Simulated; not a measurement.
Notes on Yb2SeO2

```
Yb O Se
1.0
     1.87260    3.24344    0.00000
    -1.87260    3.24344    0.00000
     0.00000    0.00000    6.55549
Yb O Se
2 2 1
Direct
  0.33330 0.33340 0.29000
  0.66670 0.66660 0.71000
  0.33330 0.33340 0.62000
  0.66670 0.66660 0.38000
  0.00000 0.00000 0.00000
```

Level: PBE, no spin polarisation; 420 eV; 7×7×4 Γ-centred mesh; fermi-dirac occupations (width 0.1 eV); the program, fixed geometry.

At the Fermi level: It is a metal, with about 13 states/eV a cell as the mean within 0.25 eV of the Fermi level, mostly Yb f (71 %) and O p (15 %).
Formation energy: -2.47 eV an atom against the elements' usual phases (free molecules for gases, crystals otherwise, with no correction for O₂ or N₂), so it is bound against them; other compounds may still compete. Relaxing would lower it.
Contacts: Yb–O at 2.16 Å: least valence density 0.56 e/Å³ and ELF 0.18 there. Se–Yb at 2.88 Å: least valence density 0.23 e/Å³ and ELF 0.16 there. Se–O at 3.30 Å: least valence density 0.11 e/Å³ and ELF 0.10 there. These are pseudo-fields; inside the PAW spheres they differ from the all-electron ones.
Stress: The pressure is 8.1 GPa (compression positive), so with the atoms held at these fractions the cell would first expand; the forces are large, so a full relaxation may end otherwise. The principal stresses 5.8, 5.8, 12.7 GPa differ, so its shape would change too.
Charges: Bader charges in e: Yb +1.83, Se -1.07, O -1.30. In the mean Yb gives up most and O takes most.
Forces: The largest is on O3 (and as large on other atoms): 1.02 eV/Å, components (0.00, 0.00, 1.02). It makes 180° with the line to a nearest neighbour, Yb1 at 2.16 Å, pointing away from it.

Origin: a known structure type with other elements, at an estimated volume, so it need not be a known compound. Caveats: no spin polarisation, so a magnetic state may lie lower; f levels without a U or exact exchange are poorly placed.

Cost: the run behind this (5 atoms in its input) needed 45 s on one thread (processor not recorded). The program was a development build.
